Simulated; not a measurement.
The calculation used an electronic-structure code, DFT PBE, scalar-relativistic, plane waves, PAW. Settings: cutoff 420 eV, Γ-centred meshes spaced at most about 0.3 Å⁻¹, and about 0.25 Å⁻¹ or finer for metals (2π included), Gaussian smearing. No spin polarisation.

Temperature and zero-point effects are left out.

Two forms of Al5Cl2 were relaxed alike.

A.

```yaml
crystal:
  lattice:
    - [5.54313, 0.00000, 0.00000]
    - [-2.77157, 4.80049, 0.00000]
    - [0.00000, 0.00000, 5.34461]
  atoms:
    - { symbol: Al, position: [0.00000, 0.00000, 0.00000] }
    - { symbol: Al, position: [0.00000, 0.00000, 0.50000] }
    - { symbol: Al, position: [0.50000, 0.00000, 0.50000] }
    - { symbol: Al, position: [0.00000, 0.50000, 0.50000] }
    - { symbol: Al, position: [0.50000, 0.50000, 0.50000] }
    - { symbol: Cl, position: [0.33333, 0.66667, 0.00000] }
    - { symbol: Cl, position: [0.66667, 0.33333, 0.00000] }
```

B.

```yaml
crystal:
  lattice:
    - [5.03439, 0.00000, 0.00000]
    - [0.00000, 5.03439, 0.00000]
    - [0.00000, 0.00000, 5.89987]
  atoms:
    - { symbol: Al, position: [0.00000, 0.50000, 0.74309] }
    - { symbol: Al, position: [0.50000, 0.00000, 0.74309] }
    - { symbol: Al, position: [0.00000, 0.50000, 0.25691] }
    - { symbol: Al, position: [0.50000, 0.00000, 0.25691] }
    - { symbol: Al, position: [0.00000, 0.00000, 0.50000] }
    - { symbol: Cl, position: [0.50000, 0.50000, 0.50000] }
    - { symbol: Cl, position: [0.50000, 0.50000, 0.00000] }
```

Question: Which would you expect to be lower, and how large is the difference?

Answer: A is lower, by 195 meV/atom. A has space group P6/mmm (No. 191), 20.3 Å³/atom and no gap on its mesh; B has space group P4/mmm (No. 123), 21.4 Å³/atom and no gap. Counting Al atoms around Cl (those within 1.25 times the shortest such distance or 1.15 times the sum of covalent radii; the shortest distance is added where it is long for a bond; a slash parts the counts of unlike sites), A has Cl 9 from 3.1 Å and B has Cl 8 from 2.9 Å/8+4 from 2.9 Å. The denser one is the lower, and pressure would at first widen the difference. Both come from invented guesses.

In P6/mmm, P4/mmm an odd number of electrons in the primitive cell allows no gap without spin; a larger cell or a magnetic state could open one. Cells relaxed within their symmetry can be saddle points.

Form A is clearly favoured over B, but ordinary Al–Cl bonding is unlikely to be the reason. The shortest Al–Cl distances, 3.1 Å in A and 2.9 Å in B, are both far beyond a normal bond, and the lower form has the longer one. The aluminium framework offers a better explanation. In A, four of the five Al atoms form a flat close-packed triangular sheet, with neighbours half the a axis apart, which suits delocalised metallic bonding by the many electrons that chlorine cannot take up. B has a more open Al network and lines up its chlorines in chains only half the c axis apart, very close for chloride-like ions. Weaker Al–Al bonding and stronger Cl–Cl repulsion therefore probably both raise its energy, though the total energies do not separate the two. The ranking does not make A a plausible compound: aluminium subchlorides typically disproportionate to the metal and the trichloride, in which chlorine gets short, strongly polar bonds, and that competition is not tested here.
